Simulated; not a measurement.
input.yaml

```yaml
crystal:
  lattice:
    - [-2.2416970627, 1.9006090117, 1.4969460882]
    - [1.9006090117, -2.2416970627, 1.4969460882]
    - [4.2981683794, 4.2981683794, -2.1216494783]
  atoms:
    - { symbol: Cd, position: [0.8748007456, 0.1251992544, 0.0] }
    - { symbol: Cd, position: [0.8751992544, 0.1248007456, 0.5] }
hamiltonian:
  xc: pbe
  pseudopotentials:
    kind: paw
    paw:
      Cd: "pseudopotentials/Cd.paw"
basis:
  ecutwfc: 420
  fft_grid_basis: typed
kpoints:
  mp_grid: { grid: [15, 15, 7], shift: [0, 0, 0] }
magnetization:
  spin_polarized: false
scf:
  occupations: { method: fermi_dirac, width: 0.1 }
  lower_state_search: "off"
output:
  stress: true
```

Terminal output

```
Engine: dft, x86_64-unknown-linux-gnu
Pseudopotentials: kind: paw
Pseudopotential: Cd, paw, valence charge 20, recommended cutoff 420 eV (normal) 
Functional definition: PBE
  parameter kappa = 0.804
  parameter beta = 0.06672455060314922
  exchange = pbe_x(kappa = kappa, mu = beta*pi^2/3)
  correlation = pbe_c(beta = beta)
Crystal: 2 atoms, lattice volume = 50.307 Å³
Basis set: ecut = 420 eV, 979 PW (Γ)
Bands: 24, of which v1, the nominal top of the filled ones, is band 20 counted from 1 (19 counted from 0)
Symmetry: 4 space group operations
Space group: C2/c (ITA 15), of the structure as read, at distance tolerance 3.7e-5 Å
k-points: 424 of 1575
Non-local potential: Cd, projectors of the file, l = 0: 3, l = 1: 2, l = 2: 2, l = 3: 1
PAW form: soft (Blöchl's): semilocal exchange-correlation on the pseudo side does not see the compensation charge
PAW one-centre angular grid: Cd, 590 points (default); XC on 64 Gauss nodes
Initial density: superposition of atomic densities (neutral atoms: chi_scale 0, normalization atom), corrected by the library's trained network
Initial wavefunctions: pseudopotential atomic-orbital guess
Functional: x = pbe(κ = 0.804, μ = 0.2195149727645171), c = pbe(β = 0.06672455060314922)
SCF iter   1: F=—  HF=-16508.880132 eV  |F-HF|=—  |Δ(HF+E_count)|=         —  Δρ=4.94e-4  dr2=1.04e-4  ethr=1.77e-3  ⟨swp⟩=5.6  Hψ=38677  notcnv=0
SCF iter   2: F=—  HF=-16508.880692 eV  |F-HF|=—  |Δ(HF+E_count)|=   5.60e-4  Δρ=3.20e-4  dr2=4.74e-5  ethr=2.60e-7  ⟨swp⟩=2.7  Hψ=22440  notcnv=0
SCF iter   3: F=—  HF=-16508.880723 eV  |F-HF|=—  |Δ(HF+E_count)|=   3.04e-5  Δρ=8.75e-5  dr2=5.25e-6  ethr=1.18e-7  ⟨swp⟩=3.0  Hψ=15309  notcnv=0
SCF iter   4: F=—  HF=-16508.880722 eV  |F-HF|=—  |Δ(HF+E_count)|=   1.33e-6  Δρ=3.70e-5  dr2=6.00e-7  ethr=1.31e-8  ⟨swp⟩=2.1  Hψ=14755  notcnv=0
iter 5 did not close the SCF: its close was put off for the readings that it lacked (scf_convergence_deferred on its scf_iter line)
SCF iter   5: F=-16508.880722 eV  HF=-16508.880722 eV  |F-HF|=2.50e-8  |Δ(HF+E_count)|=   3.76e-7  Δρ=1.40e-5  dr2=8.18e-8  ethr=1.50e-9  ⟨swp⟩=2.0  Hψ=15299  notcnv=0
SCF iter   6: F=-16508.880722 eV  HF=-16508.880722 eV  |F-HF|=1.84e-9  |Δ(HF+E_count)|=   1.61e-8  Δρ=2.64e-6  dr2=2.97e-9  ethr=2.05e-10  ⟨swp⟩=2.0  Hψ=32172  notcnv=0
SCF 1 converged in 6 iterations: F = -16508.880722 eV  dr2 = 2.97e-9
SCF converged after 6 iterations
Free energy (F): -16508.880722 eV
Harris-Foulkes:  -16508.880722 eV  (|F-HF|=1.84e-9)
Internal energy: -16508.858100 eV  (E = F + TS)
E sigma→0 (E₀):  -16508.869411 eV
Entropy (-TS):   -0.022622 eV (-11.311 meV/atom)
Fermi energy:    11.941930 eV
--- Per-component energies (eV) ---
  E_band       = -884.964687
  E_kinetic    = 1008.245088
  E_local      = -6390.616613  (includes V_loc(G=0)·N_el)
  E_nonlocal   = 64.317450
  E_hartree    = 2976.805630
  E_xc         = -353.107072
  E_vxc        = -442.732982  (∫ρ·V_xc dr)
  E_paw        = -8164.703750  (= ΣΔE_a)
  E_vpaw       = -1077.790727  (= ΣTr[D̂ρ^β])
  E_aug_tail   = 0.000028  (compensation charges beyond the density's cutoff)
  E_ewald      = -5649.798860
  E_smearing   = -0.022622  (= −TS)
  E_closure    = 0.000000  (closes the sum)
  Σ components = -16508.880722   (vs F -16508.880722, Δ=0.00e0)
--- Stress (GPa, compression-positive) ---
       -2.320094       0.141722       0.145484
        0.141722      -2.320094       0.145484
        0.145484       0.145484      -3.323834
  P = ⅓ Tr σ = -2.6547 GPa (-26.547 kbar)
```

Launched by

```sh
dft run input.yaml --threads 1 --pin off --max-ram 3584MiB --backend cpu --events-out ev --progress --plain --runs-dir out
```

On 1 thread of Intel(R) Xeon(R) Platinum 8259CL CPU @ 2.50GHz (Skylake/Cascade Lake) (shared host) this took about 22 s of wall time and 22 s of CPU time.
